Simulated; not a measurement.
Theory: DFT PBE, scalar-relativistic, plane waves, PAW. The screen uses 420 eV, coarse Γ-centred meshes (up to 0.6 Å⁻¹ on the start cell), Gaussian smearing of 0.2 eV, tolerances of 0.08 eV/Å and 0.8 GPa and 16 steps at most, with the symmetry of each start kept. No spin polarisation. Energies are free energies per atom, good to about 0.1 eV/atom between metallic cells, end volumes are rough, and groups of ends are read at 0.1 Å.

Two unrelaxed guesses for Sn₄C:

Cell 1.

```
Sn C
1.0
     4.36322    0.00000    0.00000
    -2.18161    3.77866    0.00000
     0.00000    0.00000    7.66233
Sn C
4 1
Direct
  0.00000 0.00000 0.83476
  0.00000 0.00000 0.16524
  0.33333 0.66667 0.00000
  0.66667 0.33333 0.00000
  0.00000 0.00000 0.50000
```

Cell 2.

```
Sn C
1.0
    -3.46773    3.46773    3.46773
     3.46773   -3.46773    3.46773
     3.46773    3.46773   -3.46773
Sn C
4 1
Direct
  0.00000 0.00000 0.74631
  0.74631 0.00000 0.00000
  0.00000 0.74631 0.00000
  0.25369 0.25369 0.25369
  0.00000 0.00000 0.00000
```

**Question.** Compare their energies before and after the relaxation.

**Answer.** As given, cell 1 is lower by 4.58 eV/atom. Relaxed, cell 2 is lower by 0.53 eV/atom, so the order turns round. Cell 1 goes from P6/mmm at 25.3 Å³/atom to P6/mmm at 35.6 Å³/atom and gains 2.01 eV/atom. Cell 2 goes from I-43m at 33.4 Å³/atom to I-43m at 25.9 Å³/atom and gains 7.12 eV/atom. The closest pair in cell 1 goes from Sn–Sn at 2.52 Å to Sn–C at 2.02 Å. The closest pair in cell 2 goes from Sn–C at 1.52 Å to Sn–C at 2.23 Å. At the end: counting Sn atoms around C (those within 1.25 times the shortest such distance or 1.15 times the sum of covalent radii, 1.27 where that leaves under three), cell 1 has C 2 and cell 2 has C 4.

Time and hardware: of two of the runs behind this (PBE cell relaxation; inputs of 5 atoms), the shorter took 21 s of wall time and the longer 32 s, on one thread of Arm Neoverse V2. Launch command: `dft run input.yaml --threads 1 --pin off --max-ram 2560MiB --backend cpu --events-out ev --progress --plain --runs-dir out`. The hosts were shared, so the times are rough. The program was a development build.
